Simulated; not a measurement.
Formation energy of CaPd (CsCl type)

```
Ca Pd
1.0
     3.41017    0.00000    0.00000
     0.00000    3.41017    0.00000
     0.00000    0.00000    3.41017
Ca Pd
1 1
Direct
  0.00000 0.00000 0.00000
  0.50000 0.50000 0.50000
```

The cell comes from a relaxation on PAW files under the same functional, begun from a prototype that needn't be the stable phase.

All numbers are LDA results (scalar-relativistic) from the program, with a Γ-centred 11×11×11 k mesh, Fermi–Dirac smearing of 0.05 eV, no spin polarisation. Methods: LAPW: all electrons, basis error target 0.5 meV/atom; PAW: frozen-core files, cutoff 420 eV.

The elements are taken as Ca fcc, Pd fcc, each relaxed on PAW files under the same functional and computed by the same method as the compound; zero-point and thermal terms are left out.

The PAW files were made under PBE.

**Question.** Give the formation energy by each method, with the residual pressure at this cell and the LAPW gap.

**Answer.** 

| method | ΔE(formation) (eV/atom) | P at this cell (GPa) | gap (eV) |
| --- | --- | --- | --- |
| LAPW | -0.666 | -0.01 | 0.00 |
| PAW | -0.665 | 0.00 | – |

**Question.** Give the LAPW value for one formula unit in kJ/mol.

**Answer.** -0.666 eV/atom × 2 atoms × 96.485 kJ/(mol·eV) = -128.5 kJ/mol, at zero temperature and without zero-point motion.

**Question.** What Bader charges does the PAW density give?

**Answer.** Ca1 +1.21 e, Pd2 -1.21 e.

Cost: of two timed runs behind this (inputs of 2 atoms), the shorter took 9.2 s of wall time and the longer 16 s, on one thread of Intel Xeon Platinum 8488C (Sapphire Rapids). Launch command: `dft run input.yaml --threads 1 --pin off --max-ram 2048MiB --backend cpu --events-out ev --progress --plain --runs-dir out`. The hosts were shared with other jobs. The program was a development build.
